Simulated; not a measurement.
# Formation energy of YTe, relaxed from a PbO-type start to space group Pm-3m (read at 0.02 Å)

The computed numbers are results of PBE, scalar-relativistic (no spin polarisation) in a plane-wave PAW code at 420 eV, Γ-centred 6×6×10 mesh, 0.05 eV Gaussian smearing; PAW files: the program's generated set soft_2.

The start was a prototype's sites filled with these elements. The Crystallography Open Database lists the compound in space group Fm-3m (rock salt), so this is a trial structure.

It takes space group Pm-3m (No. 221, cubic). The conventional cell has a = 3.784 Å, b = 3.784 Å, c = 3.784 Å, α = 90.00°, β = 90.00°, γ = 90.00°. Around Y (site symmetry m-3m) lie 8 Te at 3.28 Å. Around Te (site symmetry m-3m) lie 8 Y at 3.28 Å. (Neighbours are counted to 15 % beyond the shortest distance.)

The elements were computed in their standard states with the same datasets, cutoff and functional. Absolute energies hang on the potentials; compare differences alone.

Energy of the relaxed cell (4 atoms, smearing extrapolated to zero): -21661.990 eV. Elements, in eV/atom: Y -3848.670, Te -6979.958.

What is the formation energy?

[-21661.990 − (2 × -3848.670 + 2 × -6979.958)] / 4 = -1.18 eV/atom, or -114 kJ per mole of atoms.

The value is for 0 K, without zero-point energy. A negative value shows stability against the elements alone, not against other compounds or structures.

A formal count (Y³⁺, Te²⁻) leaves 1 electron a formula unit beyond the anions' closed shells. It goes into the bands above the anion p states, which fits the metal found.

Spin–orbit coupling, which matters for such heavy elements, is left out.

Cost: the PBE single point behind this (4 atoms in its input) took 28 s on 2 threads of Arm Neoverse V2, with a peak memory of 0.6 GiB. The command was `dft run input.yaml --threads 2 --pin off --max-ram 2662MiB --backend cpu --events-out ev --progress --plain --runs-dir out`. The host was shared, and the program was a development build.
